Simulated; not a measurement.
LaBi3, a known structure type with other elements, at an estimated volume

```yaml
crystal:
  lattice:
    - [5.00052, 0.00000, 0.00000]
    - [0.00000, 5.00052, 0.00000]
    - [0.00000, 0.00000, 5.00052]
  atoms:
    - { symbol: Bi, position: [0.00000, 0.50000, 0.50000] }
    - { symbol: Bi, position: [0.50000, 0.00000, 0.50000] }
    - { symbol: Bi, position: [0.50000, 0.50000, 0.00000] }
    - { symbol: La, position: [0.00000, 0.00000, 0.00000] }
```

Single point with PBE, no spin polarisation. Cutoff 420 eV, PAW datasets, 7×7×7 Γ-centred k mesh, fermi-dirac filling (width 0.1 eV).

Q: Metal or insulator?

A: It is a metal, with about 2.3 states/eV a cell as the mean within 0.25 eV of the Fermi level, mostly Bi p (63 %) and La d (19 %).

Q: Is the cell too large or too small?

A: The pressure is 0.7 GPa (compression positive), so with the atoms held at these fractions the cell would first expand.

Q: Is it stable against the elements?

A: -0.57 eV an atom against the elements' usual phases (free molecules for gases, crystals otherwise, with no correction for O₂ or N₂), so it is bound against them; other compounds may still compete. Relaxing would lower it.

Q: How is the charge shared?

A: Bader charges in e: La +1.33, Bi -0.44. In the mean La gives up most and Bi takes most.

Q: What do density and ELF say about some of the short contacts?

A: Bi–Bi at 3.54 Å: least valence density 0.14 e/Å³ and ELF 0.27 there. Bi–La at 3.54 Å: least valence density 0.12 e/Å³ and ELF 0.16 there. Both are smooth PAW fields, read partly inside the augmentation spheres.

Origin: a known structure type with other elements, at an estimated volume, so it need not be a known compound. Caveats: f levels without a U or exact exchange are poorly placed.

Run time: the run behind this (4 atoms in its input) took 31 s on one thread (processor not recorded). The program was a development build.
